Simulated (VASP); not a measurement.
# Input and output of a VASP PBE single-point calculation on CdTe (strained zincblende)

INCAR

```
LASPH = .TRUE.
EDIFF = 1E-7
SIGMA = 0.02
ENCUT = 520
LREAL = .FALSE.
LWAVE = .FALSE.
ISIF = 2
NELM = 120
GGA = PE
ISMEAR = -1
NSW = 0
IBRION = -1
LELF = .TRUE.
LCHARG = .TRUE.
NBANDS = 16
PREC = Accurate
```

KPOINTS

```
KPOINTS created by Atomic Simulation Environment
0
Gamma
6 6 6
0 0 0
```

KPOINTS_OPT

```
special points
6
Reciprocal
0.0000000000 0.0000000000 0.0000000000 1
-0.5000000000 -0.5000000000 0.0000000000 1
-0.3750000000 -0.3750000000 0.2500000000 1
-0.3750000000 0.0000000000 0.3750000000 1
0.0000000000 0.0000000000 0.5000000000 1
-0.5000000000 -0.2500000000 0.2500000000 1
```

POSCAR

```
Cd Te
 1.0000000000000000
     0.1588537305000000    3.3076106420000002    3.3076106420000002
     3.3076106420000002    0.1588537305000000    3.3076106420000002
     3.3076106420000002    3.3076106420000002    0.1588537305000000
 Cd  Te
   1   1
Cartesian
  0.0337938445438481  0.0337938445438481  0.0337938445438481
  1.6597249090811528  1.6597249090811528  1.6597249090811528
```

VASP ran with the recommended PBE PAW datasets (18 valence electrons in the cell).

Command

```
mpirun -np 1 vasp_std
```

OSZICAR

```
N       E                     dE             d eps       ncg     rms          rms(c)
DAV:   1     0.101601073501E+03    0.10160E+03   -0.81526E+03  1024   0.968E+02
DAV:   2    -0.133193165174E+01   -0.10293E+03   -0.97737E+02  1248   0.237E+02
DAV:   3    -0.492908801249E+01   -0.35972E+01   -0.35929E+01  1208   0.460E+01
DAV:   4    -0.496280238176E+01   -0.33714E-01   -0.33713E-01  1624   0.393E+00
DAV:   5    -0.496287562516E+01   -0.73243E-04   -0.73243E-04  1272   0.172E-01    0.575E+00
DAV:   6    -0.474064887700E+01    0.22223E+00   -0.37820E-01  1232   0.744E+00    0.467E+00
DAV:   7    -0.472379926461E+01    0.16850E-01   -0.11582E-01  1232   0.221E+00    0.174E+00
DAV:   8    -0.472463314545E+01   -0.83388E-03   -0.11605E-02  1144   0.123E+00    0.490E-01
DAV:   9    -0.472494324243E+01   -0.31010E-03   -0.10199E-03  1232   0.341E-01    0.113E-01
DAV:  10    -0.472499776989E+01   -0.54527E-04   -0.11785E-04  1304   0.107E-01    0.554E-02
DAV:  11    -0.472503636332E+01   -0.38593E-04   -0.77090E-05  1184   0.602E-02    0.359E-02
DAV:  12    -0.472503527331E+01    0.10900E-05   -0.31338E-06  1208   0.159E-02    0.223E-02
DAV:  13    -0.472503492409E+01    0.34922E-06   -0.20571E-06  1264   0.780E-03    0.476E-03
DAV:  14    -0.472503513559E+01   -0.21150E-06   -0.40145E-07  1192   0.371E-03    0.600E-03
DAV:  15    -0.472503527389E+01   -0.13831E-06   -0.19421E-08  1120   0.103E-03    0.296E-03
DAV:  16    -0.472503533996E+01   -0.66065E-07   -0.23960E-08   760   0.852E-04
   1 F= -.47250353E+01 E0= -.47250353E+01  d E =-.362175E-08
       N       E                     dE             ncg
DAV:   1     0.118802114291E+04   -0.27876E+04      200
DAV:   2     0.593344886879E+03   -0.59468E+03      232
DAV:   3     0.572416373349E+03   -0.20929E+02      216
DAV:   4     0.572212062314E+03   -0.20431E+00      320
DAV:   5     0.572211691129E+03   -0.37119E-03      240
DAV:   6     0.572211683278E+03   -0.78510E-05      288
DAV:   7     0.572211683207E+03   -0.71196E-07      224
```

From OUTCAR

```
k-points           NKPTS =     32   k-points in BZ     NKDIM =     32   number of bands    NBANDS=     16

   NELECT =      18.0000    total number of electrons

   dimension x,y,z NGX =    36 NGY =   36 NGZ =   36
   dimension x,y,z NGXF=    72 NGYF=   72 NGZF=   72

  energy-cutoff  :      520.00
  volume of cell :       67.16
      direct lattice vectors                 reciprocal lattice vectors
     0.158853731  3.307610642  3.307610642    -0.162516554  0.155069092  0.155069092
     3.307610642  0.158853731  3.307610642     0.155069092 -0.162516554  0.155069092
     3.307610642  3.307610642  0.158853731     0.155069092  0.155069092 -0.162516554

 k-points in reciprocal lattice and weights: KPOINTS created by Atomic Simulation Env
   0.00000000  0.00000000  0.00000000       0.005
   0.16666667  0.00000000  0.00000000       0.028
   0.33333333  0.00000000  0.00000000       0.028
   0.50000000  0.00000000  0.00000000       0.014
   0.16666667  0.16666667 -0.00000000       0.028
   0.33333333  0.16666667  0.00000000       0.056
   0.50000000  0.16666667  0.00000000       0.056
  -0.33333333  0.16666667 -0.00000000       0.056
   ...

 E-fermi :   2.9196

 k-point     1 :       0.0000    0.0000    0.0000
  band No.  band energies     occupation
      1      -8.7638      2.00000
      2      -5.8750      2.00000
      3      -5.8518      2.00000
      4      -5.8518      2.00000
      5      -5.5967      2.00000
      6      -5.5967      2.00000
      7       2.1428      2.00000
      8       2.6201      2.00000
      9       2.6201      2.00000
     10       3.2054      0.00000
     11       6.7646      0.00000
     12       7.3101      0.00000
     13       7.3101      0.00000
     14      10.0026      0.00000
     15      11.8492      0.00000
     16      11.8492      0.00000

 k-point     2 :       0.1667    0.0000    0.0000
  band No.  band energies     occupation
      1      -8.6556      2.00000
      2      -5.8556      2.00000
      3      -5.8345      2.00000
      4      -5.7650      2.00000
      5      -5.6000      2.00000
      6      -5.5955      2.00000
      7       0.7977      2.00000
      8       1.9923      2.00000
      9       2.3764      2.00000
     10       4.2201      0.00000
     11       7.0678      0.00000
     12       7.4589      0.00000
     13       7.5880      0.00000
     14      10.6790      0.00000
     15      11.0120      0.00000
     16      11.1066      0.00000

 k-point     3 :       0.3333    0.0000    0.0000
  band No.  band energies     occupation
      1      -8.4400      2.00000
      2      -5.8163      2.00000
      3      -5.8077      2.00000
      4      -5.6025      2.00000
      5      -5.5841      2.00000
      6      -5.4703      2.00000
      7      -1.0756      2.00000
      8       1.6035      2.00000
      9       1.9712      2.00000
     10       4.2420      0.00000
     11       7.5274      0.00000
     12       7.6880      0.00000
     13       8.7924      0.00000
     14      10.4594      0.00000
     15      11.0679      0.00000
     16      11.8048      0.00000

 k-point     4 :       0.5000    0.0000    0.0000
  band No.  band energies     occupation
      1      -8.3353      2.00000
      2      -5.8004      2.00000
      3      -5.7989      2.00000
      4      -5.5972      2.00000
      5      -5.5731      2.00000
      6      -5.2016      2.00000
      7      -1.9549      2.00000
      8       1.4412      2.00000
      9       1.7961      2.00000
     10       4.1093      0.00000
     11       7.5476      0.00000
     12       7.5850      0.00000
     13       9.4668      0.00000
     14      11.1903      0.00000
     15      12.0335      0.00000
     16      13.4855      0.00000

 k-point     5 :       0.1667    0.1667   -0.0000
  band No.  band energies     occupation
      1      -8.6248      2.00000
      2      -5.8345      2.00000
      3      -5.8163      2.00000
      4      -5.7705      2.00000
      5      -5.6049      2.00000
      6      -5.5885      2.00000
      7       0.6715      2.00000
      8       1.7166      2.00000
      9       2.0341      2.00000
     10       4.9114      0.00000
     11       6.2200      0.00000
     12       7.9372      0.00000
     13       8.2000      0.00000
     14       9.6757      0.00000
     15      11.7513      0.00000
     16      12.0863      0.00000

 k-point     6 :       0.3333    0.1667    0.0000
  band No.  band energies     occupation
      1      -8.4485      2.00000
      2      -5.7993      2.00000
      3      -5.7880      2.00000
      4      -5.6441      2.00000
      5      -5.5846      2.00000
      6      -5.5117      2.00000
      7      -0.6296      2.00000
      8       1.2046      2.00000
      9       1.4594      2.00000
     10       5.1728      0.00000
     11       6.7282      0.00000
     12       8.2209      0.00000
     13       8.5434      0.00000
     14      10.3369      0.00000
     15      12.1194      0.00000
     16      12.3998      0.00000

 k-point     7 :       0.5000    0.1667    0.0000
  band No.  band energies     occupation
      1      -8.3076      2.00000
      2      -5.7886      2.00000
      3      -5.7708      2.00000
      4      -5.6079      2.00000
      5      -5.5846      2.00000
      6      -5.1854      2.00000
      7      -1.7278      2.00000
      8       0.7859      2.00000
      9       1.2165      2.00000
     10       5.0472      0.00000
     11       7.0862      0.00000
     12       8.3824      0.00000
     13       9.3920      0.00000
     14      11.2624      0.00000
     15      12.2324      0.00000
     16      12.6764      0.00000

 k-point     8 :      -0.3333    0.1667   -0.0000
  band No.  band energies     occupation
      1      -8.3363      2.00000
      2      -5.7906      2.00000
      3      -5.7856      2.00000
      4      -5.6072      2.00000
      5      -5.5901      2.00000
      6      -5.2607      2.00000
      7      -1.4707      2.00000
      8       0.6863      2.00000
      9       1.5155      2.00000
     10       5.0748      0.00000
     11       7.2423      0.00000
     12       8.0346      0.00000
     13       8.7336      0.00000
     14      10.8178      0.00000
     15      11.8616      0.00000
     16      13.3302      0.00000

 k-point     9 :      -0.1667    0.1667    0.0000
  band No.  band energies     occupation
      1      -8.5090      2.00000
      2      -5.8288      2.00000
      3      -5.8064      2.00000
      4      -5.6380      2.00000
      5      -5.6096      2.00000
      6      -5.5550      2.00000
      7      -0.2023      2.00000
      8       1.2510      2.00000
      9       1.9851      2.00000
     10       4.8899      0.00000
     11       6.9955      0.00000
     12       7.5607      0.00000
     13       8.0975      0.00000
     14       9.9758      0.00000
     15      11.7164      0.00000
     16      12.4611      0.00000

 k-point    10 :       0.3333    0.3333    0.0000
  band No.  band energies     occupation
      1      -8.3510      2.00000
      2      -5.7415      2.00000
      3      -5.7400      2.00000
      4      -5.6908      2.00000
      5      -5.5710      2.00000
      6      -5.4006      2.00000
      7      -1.0457      2.00000
      8       0.7649      2.00000
      9       1.1561      2.00000
     10       5.0343      0.00000
     11       5.7702      0.00000
     12       9.4176      0.00000
     13      10.0315      0.00000
     14      10.4290      0.00000
     15      12.7790      0.00000
     16      14.2661      0.00000

 k-point    11 :       0.5000    0.3333    0.0000
  band No.  band energies     occupation
      1      -8.2505      2.00000
      2      -5.7470      2.00000
      3      -5.7154      2.00000
      4      -5.6610      2.00000
      5      -5.5728      2.00000
      6      -5.1354      2.00000
      7      -1.6481      2.00000
      8       0.4059      2.00000
      9       0.6296      2.00000
     10       4.9660      0.00000
     11       6.5565      0.00000
     12       9.2646      0.00000
     13      10.3653      0.00000
     14      11.4937      0.00000
     15      12.8085      0.00000
     16      14.1755      0.00000

 k-point    12 :      -0.3333    0.3333    0.0000
  band No.  band energies     occupation
      1      -8.2444      2.00000
      2      -5.7697      2.00000
      3      -5.7358      2.00000
      4      -5.6181      2.00000
      5      -5.5938      2.00000
      6      -5.0479      2.00000
      7      -1.6632      2.00000
      8      -0.1409      2.00000
      9       0.9597      2.00000
     10       5.2217      0.00000
     11       7.6518      0.00000
     12       9.2769      0.00000
     13       9.3583      0.00000
     14      10.2943      0.00000
     15      11.4357      0.00000
     16      14.7023      0.00000

 ...

  Total        1.3528810      1.3528810      1.3528810     -0.4002568     -0.4002568     -0.4002568
  in kB       32.2731906     32.2731906     32.2731906     -9.5481898     -9.5481898     -9.5481898
  external PRESSURE =      32.2731906 kB  Pullay stress =       0.0000000 kB

 POSITION                                       TOTAL-FORCE (eV/Angst)
 -----------------------------------------------------------------------------------
      0.03379      0.03379      0.03379         0.003498      0.003498      0.003498
      1.65972      1.65972      1.65972        -0.003498     -0.003498     -0.003498
 -----------------------------------------------------------------------------------
    total drift:                                0.000238      0.000238      0.000238

  FREE ENERGIE OF THE ION-ELECTRON SYSTEM (eV)
  ---------------------------------------------------
  free  energy   TOTEN  =        -4.7250353400 eV

  energy  without entropy=       -4.7250353363  energy(sigma->0) =       -4.72503534
```

```json
{"gap between bands v and c": "0.59 eV", "least direct gap": "0.59 eV", "pressure": "3.2 GPa"}
```

Band v is the last that the valence electrons fill when counted band by band, and c is the next.

The run took about 46 s on one core of a shared host (Intel Xeon Platinum 8488C) and held 0.23 GiB at most.
